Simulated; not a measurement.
## P started on an O site next to P started on an O site in monoclinic HfO2, 96 atoms, charge −1 (first site at 0.464, 0.419, 0.580 in fractions of the cell)

All numbers come from an electronic-structure code (PAW, plane waves, no spin–orbit coupling) at the single k point (¼, ¼, ¼) without its symmetry partners. The atoms were relaxed with PBEsol in a fixed cell; other functionals are single points on those atoms unless said otherwise. The valence top and gap of the host come from its small cell on a dense mesh, with the band extrema sought between the mesh points, lined up by the mean potential, PBEsol gap 3.97 eV, HSE06 gap 5.67 eV. The charge correction uses an assumed dielectric constant of 18.

Cell: a = 10.192 Å, b = 10.353 Å, c = 10.541 Å, α = 90.00°, β = 99.61°, γ = 90.00°.

Nearest atoms after relaxation, from the placed atom (for vacancies from the middle of the vacant sites): P at 2.34 Å, Hf at 2.43 Å, Hf at 2.47 Å, Hf at 2.63 Å, O at 2.71 Å, O at 2.74 Å, O at 2.85 Å, O at 2.87 Å.

Chemical potentials μ are those of reference phases of the elements at zero temperature by the same functional (the usual solids, diamond for C, grey Sn, and the molecules H2, N2, O2, F2, Cl2, Br2 and S8).

| functional | E(defect) − E(host) − Σ nμ + q·E_VBM (eV) | monopole (eV) | alignment (eV) | formation energy at E_F = VBM (eV) | moment (μB) | wall time, shared host |
| --- | --- | --- | --- | --- | --- | --- |
| PBEsol | 17.81 | 0.11 | -0.05 | 17.87 | 1.0 | 18 s on NVIDIA H100 (relaxation) |
| HSE06 | 19.72 | 0.11 | -0.04 | 19.79 | 1.0 | 110 s on NVIDIA H100 |

HSE06 one-electron levels near the gap (the ten most localised at most), from the host's valence top, not corrected for the charge's images:

```csv
level (eV),spin,filling,atoms sharing it,element of the atom with most weight
0.61,down,1.00,7.9,P
1.01,up,1.00,7.9,P
1.10,down,1.00,7.8,P
1.31,up,1.00,6.4,P
1.43,down,1.00,6.4,P
1.78,up,1.00,7.5,P
1.92,down,1.00,7.3,P
2.62,up,1.00,5.1,P
2.75,down,1.00,5.1,P
3.93,up,1.00,7.6,P
```

PBEsol tends to spread a hole over several anions where a hybrid would trap it on one, and single points on PBEsol atoms lack that distortion.

All elements are taken at their own reference at once; growth conditions shift these energies, within the limits that competing phases set.

One k point and a cell of this size can leave errors of several tenths of an eV in such numbers.
